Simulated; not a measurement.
Relaxing BW2

All numbers below come from DFT PBE, scalar-relativistic, plane waves, PAW. Cutoff 420 eV, Γ-centred k mesh, Gaussian smearing, no spin polarisation in the final step.

BW2 was placed on the sites of a reported Li2Pt cell (P6/mmm, No. 191), with B in place of Pt, W in place of Li, at a guessed volume.

```xyz
3
Lattice="4.0661 0.0000 0.0000 -2.0331 3.5214 0.0000 0.0000 0.0000 2.5848" Properties=species:S:1:pos:R:3 pbc="T T T"
B     0.0000    0.0000    0.0000
W     0.0000    2.3476    1.2924
W     2.0331    1.1738    1.2924
```

Cell and atoms relax at zero pressure; the relaxation can't lower the symmetry of the start. After a coarse first stage the cell is made exact in the group found at 0.06 Å.

Energies over the elements count from the elements' standard structures at the same level, with no empirical corrections.

Question: Which crystal results?

Answer: It keeps P6/mmm (No. 191). Conventional cell: a = 4.376 Å, c = 2.605 Å. B has 2 B at 2.61 Å and 12 W at 2.84 Å; W has 5 W at 2.53–2.61 Å and 6 B at 2.84 Å.

```cif
data_structure
_symmetry_space_group_name_H-M 'P6/mmm'
_symmetry_Int_Tables_number 191
_cell_length_a 4.3762
_cell_length_b 4.3762
_cell_length_c 2.6051
_cell_angle_alpha 90.000
_cell_angle_beta 90.000
_cell_angle_gamma 120.000
_cell_volume 43.21
loop_
_atom_site_label
_atom_site_type_symbol
_atom_site_symmetry_multiplicity
_atom_site_Wyckoff_symbol
_atom_site_fract_x
_atom_site_fract_y
_atom_site_fract_z
_atom_site_occupancy
B1 B 1 a 0.00000 0.00000 0.00000 1
W1 W 2 d 0.33333 0.66667 0.50000 1
```

Question: What are its volume, energy, density and gap?

Answer: The volume per atom is 14.40 Å³, the density is 14.55 g/cm³ and the energy over the elements is 1.49 eV/atom. The gap on the 12×12×18 mesh is 0 eV (a metal).

The final run used a 12×12×18 mesh on its 3-atom cell and 0.10 eV smearing. The k mesh leaves about 4 meV/atom of noise in metals. Spin–orbit coupling is left out. A structure relaxed within its symmetry needn't be a true minimum.

Cost: 3 runs of about 0.95 core-minutes in all, on Intel Xeon Platinum 8259CL (Skylake/Cascade Lake) (shared hosts).